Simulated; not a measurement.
## Band structure of YbN

```
Yb N
1.0
     0.00000    2.40047    2.40047
     2.40047    0.00000    2.40047
     2.40047    2.40047    0.00000
Yb N
1 1
Direct
  0.00000 0.00000 0.00000
  0.50000 0.50000 0.50000
```

Atoms are numbered in the order listed.

The cell was built from the rocksalt type and relaxed in the same program, and has space group Fm-3m; it needn't be a known or the stable phase.

Semilocal functionals without a Hubbard term describe localised f shells poorly; where the shell is localised, the real material differs.

The calculation used an electronic-structure code, DFT, PBE, all-electron LAPW, Dirac equation with spin-orbit coupling.

The runs use a Γ-centred 14×14×14 k mesh, Fermi–Dirac smearing of 0.08 eV, basis error target 0.25 meV/atom, no spin polarisation.

Points in fractions of the reciprocal vectors of this cell: Γ (0, 0, 0), X (0.5, 0, 0.5), U (0.625, 0.25, 0.625), K (0.375, 0.375, 0.75), L (0.5, 0.5, 0.5), W (0.5, 0.25, 0.75). The path joins them by straight lines in the order Γ–X–U–K–Γ–L–W–X; legs that retrace an earlier one aren't tabulated. Energies are in eV from the Fermi level.

Q: List the levels at K between -20 and 6 eV.

A: -12.32 (×2), -2.66 (×2), -2.08 (×2), -1.77 (×2), -1.72 (×2), -1.68 (×2), -1.22 (×2), -0.38 (×2), -0.37 (×2), -0.30 (×2), -0.12 (×2), 3.16 (×2).

Q: List the levels at X between -20 and 6 eV.

A: -12.76 (×2), -2.06 (×2), -1.96 (×2), -1.73 (×2), -1.71 (×2), -1.30 (×2), -0.51 (×2), -0.37 (×2), -0.36 (×2), 0.21 (×2), 0.47 (×2), 0.68 (×2).

Q: List the levels at Γ between -20 and 6 eV.

A: -13.51 (×2), -2.10 (×4), -1.72 (×2), -1.39 (×2), -0.62 (×4), -0.37 (×2), 0.78 (×4), 0.95 (×2), 3.87 (×2), 3.91 (×4), 4.12 (×2).

Q: What is the band gap?

A: none: bands cross the Fermi level, a metal.

Time and hardware: the run behind this (2 atoms in its input) took 9.7 min (wall time) on one thread (processor not recorded). The program was a development build.
